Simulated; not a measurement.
**What a trial cell of PRu2 relaxes into**

Method: DFT PBE, scalar-relativistic, plane waves, PAW. Cutoff 420 eV, Γ-centred k mesh, Gaussian smearing, no spin polarisation in the final step.

PRu2 was placed on the sites of a reported TbCd2 cell (P6/mmm, No. 191), with P in place of Tb, Ru in place of Cd, at a guessed volume.

```
P Ru
1.0
     3.96817    0.00000    0.00000
    -1.98409    3.43654    0.00000
     0.00000    0.00000    2.79107
P Ru
1 2
Cartesian
  0.0000 0.0000 0.0000
  0.0000 2.2910 1.3955
  1.9841 1.1455 1.3955
```

Cell and atoms relax at zero pressure; the relaxation can't lower the symmetry of the start. After a coarse first stage the cell is made exact in the group found at 0.06 Å.

Formation energies are uncorrected and refer to the elements' standard structures at the same level.

(1) Which crystal results?

(2) What are its volume, energy, density and gap?

Answers

(1) It keeps P6/mmm (No. 191). Conventional cell: a = 4.188 Å, c = 2.810 Å. P has 12 Ru at 2.80 Å and 2 P at 2.81 Å; around Ru lie 3 Ru at 2.42 Å, 6 P at 2.80 Å and 2 Ru at 2.81 Å.

```xyz
3
Lattice="4.1879 0.0000 0.0000 -2.0940 3.6268 0.0000 0.0000 0.0000 2.8105" Properties=species:S:1:pos:R:3 pbc="T T T"
P     0.0000    0.0000    0.0000
Ru    0.0000    2.4179    1.4052
Ru    2.0940    1.2089    1.4052
```

(2) The volume per atom is 14.23 Å³ and the density is 9.07 g/cm³. The energy over the elements is 0.54 eV/atom and the gap on the 12×12×16 mesh is 0 eV (a metal).

The final run used a 12×12×16 mesh on its 3-atom cell and 0.10 eV smearing. For metals, differences of a few meV/atom aren't resolved. Symmetry constrained the relaxation, so the result can be a saddle point. The steps took about 40 core-seconds in all.

Cost: 3 runs of about 0.69 core-minutes in all, on Arm Neoverse V2 (shared hosts).